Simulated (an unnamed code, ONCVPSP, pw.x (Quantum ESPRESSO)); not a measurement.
**Equation-of-state test of one ONCV potential (K (Z = 19))**

- Element: potassium (K)
- Generator: ONCVPSP 4.0.1.1 (patched build)
- Type: optimised norm-conserving Vanderbilt (ONCV)
- Functional: PBE
- Relativity: scalar-relativistic
- Frozen core: [Ne]
- Valence charge: 9
- Reference configuration: 3s2 3p6 4s1
- Partial waves: 3s+4s: rc 1.85 bohr, ncon 3, nbas 7, qcut 6.9 1/bohr, 2 projectors; 3p: rc 2.10 bohr, ncon 3, nbas 7, qcut 5.1 1/bohr, 2 projectors, debl 0.3 Ha; d scattering state at 0.41 Ha: rc 1.85 bohr, ncon 3, nbas 8, qcut 5.8 1/bohr, local
- Local potential: the d channel
- Core correction: none

In the p channel the program set the typed energies aside and used -0.691, 0.250 Ha.

Atomic tests: cutoffs needed: 14 Ha and 18 Ha (the cutoffs (Ha) at which the residual kinetic energy of the hardest occupied pseudo-wave falls to 1 and 0.1 mHa per electron); ghost test: no bound ghost flagged; GHOST(+) flagged for s at 11.1 eV; largest excitation error: +88 meV (all-electron minus pseudo) for 3s2 3p5 4s1, out of 4 test configurations.

Crystal test: diamond K in pw.x 7.5, no spin, 8³ k-points, Fermi–Dirac smearing 0.01 Ry, cutoffs 45/180 Ry. The reference is all-electron LAPW (unnamed code) with the same functional, mesh and smearing; V0 and B0 come from Birch–Murnaghan fits to the pressures at five volumes. Errors are pseudo minus all-electron; Δ is the rms difference of the E(V) curves that follow from these fits, minima aligned, over ±6 % about the mean V0. Mesh and smearing are coarse, so the numbers serve the comparison and aren't converged zero-temperature values; the lattice is a test structure that the element need not adopt.

All-electron: a0 = 9.641 Å (V0 = 112.02 Å³/atom), B0 = 1.2 GPa.

Problem. How far does the potential miss the all-electron equation of state?

Solution. mean pressure error (GPa): +0.00; a0 (Å): 9.647; a0 error (%): +0.06; B0 error (%): +0.3; Δ (meV/atom): 0.1. The generator flags a localised state at positive energy (s at 11 eV).

```tsv
V (Å³/atom)	P all-electron (GPa)	P pseudo (GPa)
106.732	0.06	0.07
109.540	0.03	0.03
112.349	-0.00	-0.00
115.158	-0.03	-0.03
117.966	-0.06	-0.06
```

Problem. At the middle volume, how do free energy and pressure move when the wave cutoff is lowered (ecutrho kept at four times it)?

Solution.

```
cutoff (Ry)  shift of F (meV/atom)  shift of P (GPa)
         20                 +446.0             -2.39
         27                  +80.7             -0.51
         36                   +4.7             -0.06
```

Input at the middle volume:

```
&control
  calculation='scf', prefix='x', pseudo_dir='./', outdir='./tmp', tstress=.true., disk_io='none'
/
&system
  ibrav=0, nat=2, ntyp=1, ecutwfc=45, ecutrho=180, nbnd=17,
  occupations='smearing', smearing='fd', degauss=0.01
/
&electrons
  conv_thr=1e-09, mixing_beta=0.4, electron_maxstep=70
/
ATOMIC_SPECIES
K 1.0 K.UPF
CELL_PARAMETERS angstrom
  0.00000000 4.82528612 4.82528612
  4.82528612 0.00000000 4.82528612
  4.82528612 4.82528612 0.00000000
ATOMIC_POSITIONS crystal
K 0.0000 0.0000 0.0000
K 0.2500 0.2500 0.2500
K_POINTS automatic
8 8 8 0 0 0
```

```bash
pw.x < K.scf.in > K.scf.out
```

Lines of the output:

```
Message from routine setup:
     using ibrav=0 with symmetry is DISCOURAGED, use correct ibrav instead
     lattice parameter (alat)  =      12.8955  a.u.
     unit-cell volume          =    1516.3373 (a.u.)^3
     number of electrons       =        18.00
     number of Kohn-Sham states=           17
     kinetic-energy cutoff     =      45.0000  Ry
     charge density cutoff     =     180.0000  Ry
     scf convergence threshold =      1.0E-09
     Exchange-correlation= PBE
     number of k points=    29  Fermi-Dirac smearing, width (Ry)=  0.0100
     iteration #  1     ecut=    45.00 Ry     beta= 0.40
     c_bands:  1 eigenvalues not converged
     total energy              =    -113.06494919 Ry
     estimated scf accuracy    <       0.00262370 Ry
     iteration #  2     ecut=    45.00 Ry     beta= 0.40
     total energy              =    -113.06493324 Ry
     estimated scf accuracy    <       0.00052367 Ry
     iteration #  3     ecut=    45.00 Ry     beta= 0.40
     total energy              =    -113.06500462 Ry
     estimated scf accuracy    <       0.00003775 Ry
     iteration #  4     ecut=    45.00 Ry     beta= 0.40
     total energy              =    -113.06501182 Ry
     estimated scf accuracy    <       0.00000118 Ry
     iteration #  5     ecut=    45.00 Ry     beta= 0.40
     total energy              =    -113.06501247 Ry
     estimated scf accuracy    <       0.00000030 Ry
     iteration #  6     ecut=    45.00 Ry     beta= 0.40
     total energy              =    -113.06501253 Ry
     estimated scf accuracy    <          1.7E-09 Ry
     iteration #  7     ecut=    45.00 Ry     beta= 0.40
     the Fermi energy is     0.4191 ev
!    total energy              =    -113.06501254 Ry
     estimated scf accuracy    <          1.9E-10 Ry
     smearing contrib. (-TS)   =      -0.00745000 Ry
     The total energy is F=E-TS. E is the sum of the following terms:
     one-electron contribution =     -95.14111299 Ry
     hartree contribution      =      46.95537753 Ry
     xc contribution           =     -17.02052326 Ry
     ewald contribution        =     -47.85130382 Ry
     convergence has been achieved in   7 iterations
          total   stress  (Ry/bohr**3)                   (kbar)     P=       -0.01
     Message from routine punch:
     Nothing written, as per user request (disk_io='none')
```

The run at the middle volume (29 k-points, 7 iterations) took about 1.8 min on one core of a shared host (Neoverse-N1, 64 threads, 124 GiB, load 56).
